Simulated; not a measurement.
Structure: Al3GaSb4 as one 8-atom ordering (R3m) on the zincblende lattice, at its r2SCAN minimum. It is trigonal, R3m (No. 160); a = 4.363 Å, c = 42.688 Å in the conventional setting, 29.32 Å³ an atom. Around Al lie 4 Sb at 2.67 Å; around Al lie 4 Sb at 2.67–2.68 Å; around Ga lie 4 Sb at 2.66–2.67 Å; around Sb lie 4 Al at 2.67 Å; around Sb lie 4 Al at 2.67–2.68 Å; around Sb lie 1 Ga at 2.66 Å and 3 Al at 2.67 Å; around Sb lie 3 Ga at 2.67 Å and 1 Al at 2.67 Å.

```cif
data_structure
_symmetry_space_group_name_H-M 'P 1'
_symmetry_Int_Tables_number 1
_cell_length_a 14.4507
_cell_length_b 14.4507
_cell_length_c 14.4507
_cell_angle_alpha 17.365
_cell_angle_beta 17.365
_cell_angle_gamma 17.365
_cell_volume 234.57
loop_
_atom_site_label
_atom_site_type_symbol
_atom_site_fract_x
_atom_site_fract_y
_atom_site_fract_z
_atom_site_occupancy
Al1 Al 0.00017 0.00017 0.00017 1
Al2 Al 0.24997 0.24997 0.24997 1
Al3 Al 0.49968 0.49968 0.49968 1
Ga1 Ga 0.75006 0.75006 0.75006 1
Sb1 Sb 0.31263 0.31263 0.31263 1
Sb2 Sb 0.56239 0.56239 0.56239 1
Sb3 Sb 0.81230 0.81230 0.81230 1
Sb4 Sb 0.06279 0.06279 0.06279 1
```

4 runs of the program on this cell differ in the functional (and in the settings that go with it). Levels are in eV from each run's valence top; v1 is the last filled band, c1 the first empty one.

Run A, mean stress 0.0 GPa (compression positive):
```
point     v5     v3     v1    c1    c2    c3
    Γ  -0.61  -0.02   0.00  1.29  1.97  2.26
    T  -0.94  -0.33  -0.16  1.45  1.96  2.42
   H₂  -3.40  -2.13  -1.88  2.49  2.66  3.41
    L  -2.32  -1.91  -1.32  1.88  1.98  2.41
   S₀  -3.36  -2.02  -1.81  2.41  2.87  3.04
    F  -2.46  -1.88  -1.04  1.57  1.77  1.94
```

Run B, mean stress +1.4 GPa (compression positive):
```
point     v5     v3     v1    c1    c2    c3
    Γ  -0.54  -0.01   0.00  0.60  1.30  1.55
    T  -0.85  -0.28  -0.13  0.81  1.32  1.72
   H₂  -3.13  -1.96  -1.73  1.90  2.08  2.77
    L  -2.10  -1.79  -1.20  1.34  1.43  1.78
   S₀  -3.10  -1.86  -1.66  1.83  2.26  2.43
    F  -2.25  -1.71  -0.95  0.97  1.24  1.39
```

Run C, mean stress -0.1 GPa (compression positive):
```
point     v5     v3     v1    c1    c2    c3
    Γ  -0.66  -0.06   0.00  1.88  2.58  2.87
    T  -1.00  -0.38  -0.20  2.05  2.58  3.04
   H₂  -3.53  -2.20  -1.95  3.10  3.27  4.04
    L  -2.40  -1.97  -1.38  2.49  2.59  3.02
   S₀  -3.49  -2.09  -1.88  3.02  3.49  3.66
    F  -2.54  -1.95  -1.08  2.16  2.37  2.55
```

Run D, mean stress 0.0 GPa (compression positive):
```
point     v5     v3     v1    c1    c2    c3
    Γ  -0.57  -0.01   0.00  0.95  1.73  2.02
    T  -0.89  -0.30  -0.14  1.11  1.71  2.14
   H₂  -3.24  -2.04  -1.81  2.17  2.38  3.08
    L  -2.21  -1.83  -1.25  1.59  1.69  2.09
   S₀  -3.21  -1.94  -1.74  2.11  2.56  2.74
    F  -2.35  -1.79  -1.00  1.27  1.50  1.69
```

**Question.** Match the runs to PBE, r2SCAN, HSE06, PBE0.

**Answer.** A is HSE06, B is PBE, C is PBE0, D is r2SCAN. In order of the gap: PBE 0.60, r2SCAN 0.95, HSE06 1.29, PBE0 1.88 eV.

All values are calculated for a non-magnetic cell, which may be hypothetical.

No spin-orbit coupling is included; it can move band edges with weight on the heavy atoms by tenths of an eV.

The program warns that its thresholds are loose for a hybrid's stress.

Wall times with 8 atoms in the input: PBE relaxation, 27 s; PBE band structure, 28 s; r2SCAN single point, 31 s; r2SCAN relaxation, 62 s; HSE06 single point, 5.1 min; PBE0 single point, 5.2 min. They ran on 4 threads of AMD EPYC 7R43 (Zen 3). Launch command: `dft run input.yaml --threads 4 --pin off --max-ram 6451MiB --backend cpu --events-out ev --progress --plain --runs-dir out`. This isn't a like-for-like benchmark. The hosts were shared, and the program was a development build.
